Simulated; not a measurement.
Computed with DFT PBE, scalar-relativistic, plane waves, PAW. Settings: cutoff 420 eV, Γ-centred meshes spaced at most about 0.3 Å⁻¹, and about 0.25 Å⁻¹ or finer for metals (2π included), Gaussian smearing. No spin polarisation.

All energies are static (0 K, no zero-point motion).

Compare these two cells of Si₅PdW, each relaxed at this level.

A.

```
Si Pd W
1.0
     3.80963    0.00000    0.00000
     0.00000    3.80963    0.00000
     0.00000    0.00000    7.23997
Si Pd W
5 1 1
Direct
  0.50000 0.00000 0.76381
  0.50000 0.00000 0.23619
  0.00000 0.50000 0.76381
  0.00000 0.50000 0.23619
  0.00000 0.00000 0.50000
  0.00000 0.00000 0.00000
  0.50000 0.50000 0.50000
```

B.

```
Si Pd W
1.0
     4.40584    0.00000    0.00000
     0.00000    4.40584    0.00000
     0.00000    0.00000    5.68566
Si Pd W
5 1 1
Direct
  0.00000 0.50000 0.72896
  0.50000 0.00000 0.72896
  0.00000 0.50000 0.27104
  0.50000 0.00000 0.27104
  0.50000 0.50000 0.00000
  0.00000 0.00000 0.00000
  0.00000 0.00000 0.50000
```

Question: Which would you expect to be lower, and how large is the difference?

Answer: A is lower, by 156 meV/atom. A has space group P4/mmm (No. 123), 15.0 Å³/atom and no gap on its mesh; B has space group P4/mmm (No. 123), 15.8 Å³/atom and no gap. Counting Si atoms around Pd and W (those within 1.25 times the shortest such distance or 1.15 times the sum of covalent radii; a plus sign parts nearer from farther groups), A has Pd 8, W 12 and B has Pd 8+4, W 8. The denser one is the lower, and pressure would at first widen the difference. Even the lower one lies +0.12 eV/atom against the reference forms of the elements (uncorrected), so neither is stable at this level. Both come from invented guesses.

Spin–orbit coupling, which can matter for W, is left out. Cells relaxed within their symmetry can be saddle points.
